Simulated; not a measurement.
The guess for ZnCd2S was made by a generator: random cell by space group and Wyckoff sites (P6/mmm, No. 191). Lengths were set from tabulated atomic sizes, so they are only a guess.

```
CELL_PARAMETERS angstrom
3.82328 0.00000 0.00000
-1.91164 3.31106 0.00000
0.00000 0.00000 8.03452
ATOMIC_POSITIONS crystal
Zn 0.00000 0.00000 0.50000
Cd 0.00000 0.00000 0.22667
Cd 0.00000 0.00000 0.77333
S 0.00000 0.00000 0.00000
```

Computed with an electronic-structure code, DFT PBE, scalar-relativistic, plane waves, PAW. Cutoff 420 eV, Gaussian smearing, Γ-centred meshes. Cell and atoms relax first on a coarse mesh and then on a finer one. In between, the cell is made exact in the group found at 0.06 Å. In metals the finer mesh still leaves noise of several meV/atom or more. The steps can't lower the symmetry of their start. No spin polarisation.

A guess keeps its type if space group and coordination stay and the shape of the cell changes little (axis ratios within about 15 %, angles within 6°); the volume may change.

Task: Does it keep its structure type, or change into something else?

Result: It doesn't keep its type. The symmetry stays P6/mmm (No. 191). The volume per atom shrinks by 16.8 %, from 25.4 to 21.1 Å³. The shortest distance goes from 1.82 Å (Cd–S) to 2.76 Å (Cd–S). The ratio c/a of the conventional cell changes by a factor of 1.86. Counting neighbours within 15 % of an atom's shortest distance, the start has Cd 1, S 2, Zn 2 and the end Cd 8, S 8, Zn 8. In detail, at the end Zn has 6 Zn at 2.92 Å and 2 Cd at 2.95 Å; Cd is surrounded by 1 S at 2.76 Å, 6 Cd at 2.92 Å and 1 Zn at 2.95 Å; around S lie 2 Cd at 2.76 Å and 6 S at 2.92 Å.

```xyz
4
Lattice="2.9240 0.0000 0.0000 -1.4620 2.5323 0.0000 0.0000 0.0000 11.4229" Properties=species:S:1:pos:R:3 pbc="T T T"
Zn    0.0000    0.0000    5.7115
Cd    0.0000    0.0000    2.7613
Cd    0.0000    0.0000    8.6616
S     0.0000    0.0000    0.0000
```

Energies over the elements count from the elements' standard structures at the same level, with no fitted energy shifts.

Task: At what energy does it end?

Result: +0.24 eV/atom. A positive value: parting into the elements would lower its energy.

The last run used an 18×18×4 mesh (in the run's order of axes) for its 4-atom cell and Gaussian smearing of 0.10 eV. The reference form of S is held partly by dispersion forces, which this level lacks. A structure relaxed within its symmetry needn't be a true minimum. Another cell of ZnCd2S relaxed alike, in P6_3/mmc, lies 0.33 eV/atom lower, so this cell isn't the stable form at this level.

Wall-clock times, where recorded: PBE single point (4 atoms), 4 s; PBE cell relaxation (3 runs, 4 to 8 atoms), 1.7 to 2.8 min each. They ran on one thread of Intel Xeon Platinum 8259CL (Skylake/Cascade Lake). Launch command: `dft run input.yaml --threads 1 --pin off --max-ram 2560MiB --backend cpu --events-out ev --progress --plain --runs-dir out`. The times give a sense of scale, and aren't a controlled comparison. The hosts were shared, so the times are rough. The program was a development build.
